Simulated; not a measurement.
Theory: DFT PBE, scalar-relativistic, plane waves, PAW. All cells share a 420 eV cutoff and Γ-centred k meshes spaced at most about 0.3 Å⁻¹ (2π included). No spin polarisation.

All energies are static (0 K, no zero-point motion).

Two relaxed structures of LaY₃O₆:

A.

```xyz
10
Lattice="6.0654 0.0000 0.0000 -3.0327 5.2528 0.0000 0.0000 0.0000 6.2279" Properties=species:S:1:pos:R:3 pbc="T T T"
La    3.0327    1.7509    0.0000
Y     0.0000    3.5019    0.0000
Y     0.0000    3.5019    3.1140
Y     3.0327    1.7509    3.1140
O     1.4828    2.6458    4.6285
O     1.4828    2.6458    1.5994
O     0.0000    5.2140    4.6285
O     0.0000    5.2140    1.5994
O    -1.4828    2.6458    4.6285
O    -1.4828    2.6458    1.5994
```

B.

```xyz
10
Lattice="3.7435 0.0000 0.0000 -1.8717 3.2420 0.0000 0.0000 0.0000 11.9395" Properties=species:S:1:pos:R:3 pbc="T T T"
La    0.0000    0.0000    4.5426
Y     0.0000    0.0000   10.4841
Y     1.8717    1.0807    1.4348
Y     1.8717    1.0807    7.5993
O     0.0000    0.0000    1.9594
O     0.0000    0.0000    8.1321
O     1.8717    1.0807    3.7369
O     1.8717    1.0807    9.8570
O     0.0000    2.1613   11.8590
O     0.0000    2.1613    6.0623
```

Problem. Which would you expect to be lower, and how large is the difference?

Solution. B is lower, by 163 meV/atom. A has space group P-6m2 (No. 187), 19.8 Å³/atom and a gap of 1.86 eV on its mesh; B has space group P3m1 (No. 156), 14.5 Å³/atom and a gap of 4.02 eV. Counting O atoms around La and Y (those within 1.25 times the shortest such distance or 1.15 times the sum of covalent radii; a plus sign parts nearer from farther groups; a slash parts the counts of unlike sites), A has La 6, Y 6 and B has La 3+4, Y 4+3/7. The denser one is the lower, and pressure would at first widen the difference. In A, around La lie 6 O at 2.40 Å, 2 Y at 3.11 Å and 3 Y at 3.50 Å; around Y on its first site lie 6 O at 2.34 Å, 2 Y at 3.11 Å and 3 La at 3.50 Å; O is surrounded by 3 Y at 2.29–2.34 Å and 1 La at 2.40 Å; 2 more sites not described. In B, La is surrounded by 3 O at 2.31 Å, 4 O at 2.58–2.64 Å, 1 O at 3.59 Å, 6 La at 3.74 Å and 6 Y at 3.74–3.79 Å; Y on its first site has 4 O at 2.25–2.35 Å and 3 O at 2.56 Å; around O on its first site lie 3 Y at 2.22 Å, 1 La at 2.58 Å, 3 O at 2.80 Å and 3 O at 2.97 Å; 7 more sites not described. Both come from invented guesses. Shaken at random and relaxed again, B came back. Checks on B: phonons real on a 2×2×1 q mesh, imaginary between its points (to 9i cm⁻¹, which can come from the interpolation).

Kohn–Sham gaps at this level usually fall short of measured ones. Cells without such a test can be saddle points.
